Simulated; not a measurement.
Computed with DFT PBE, scalar-relativistic, plane waves, PAW. Several structures of ScAg from a search were relaxed, and the powder pattern of one of them was computed from 10° to 70° in 2θ (λ = 1.5406 Å).

Cu Kα1 powder pattern (kinematic, no thermal factors).
2θ (°) (relative intensity): 25.89 (23), 36.95 (100), 45.67 (7), 53.25 (16), 60.13 (9), 66.57 (32)

Question: Which structure gives it?
A.

Space group Pm-3m (No. 221). a = 3.438 Å, b = 3.438 Å, c = 3.438 Å, α = 90.00°, β = 90.00°, γ = 90.00°
```
atom  site  symmetry       x       y       z
  Sc    1a      m-3m  0.0000  0.0000  0.0000
  Ag    1b      m-3m  0.5000  0.5000  0.5000
```

B.

Space group P6_3/mmc (No. 194). a = 3.315 Å, b = 3.315 Å, c = 8.959 Å, α = 90.00°, β = 90.00°, γ = 120.00°
```csv
atom,site,symmetry,x,y,z
Sc,2a,-3m.,0.0000,0.0000,0.0000
Ag,2c,-6m2,0.3333,0.6667,0.2500
```

C.

Space group Fd-3m:1 (No. 227). a = 6.742 Å, b = 6.742 Å, c = 6.742 Å, α = 90.00°, β = 90.00°, γ = 90.00°
```csv
atom,site,symmetry,x,y,z
Sc,8a,-43m,0.2500,0.2500,0.2500
Ag,8b,-43m,0.0000,0.0000,0.5000
```

Answer: A. Its strongest line, at 2θ = 36.95°, has d = λ/(2 sin θ) = 2.431 Å and is the (1 1 0) reflection of the conventional Pm-3m cell with a = 3.438 Å. The others have their strongest lines at 32.7° (P6_3/mmc); 37.7° (Fd-3m). In energy it is the lowest of those shown.

These are computed cells and needn't be stable.

Timing: 3 of the runs behind this (PBE cell relaxation; inputs of 2 to 4 atoms) needed 13 to 33 s of wall time each, on one thread of Intel Xeon Platinum 8488C (Sapphire Rapids). Launch command: `dft run input.yaml --threads 1 --pin off --max-ram 2560MiB --backend cpu --events-out ev --progress --plain --runs-dir out`. The hosts were shared with other jobs. The program was a development build.
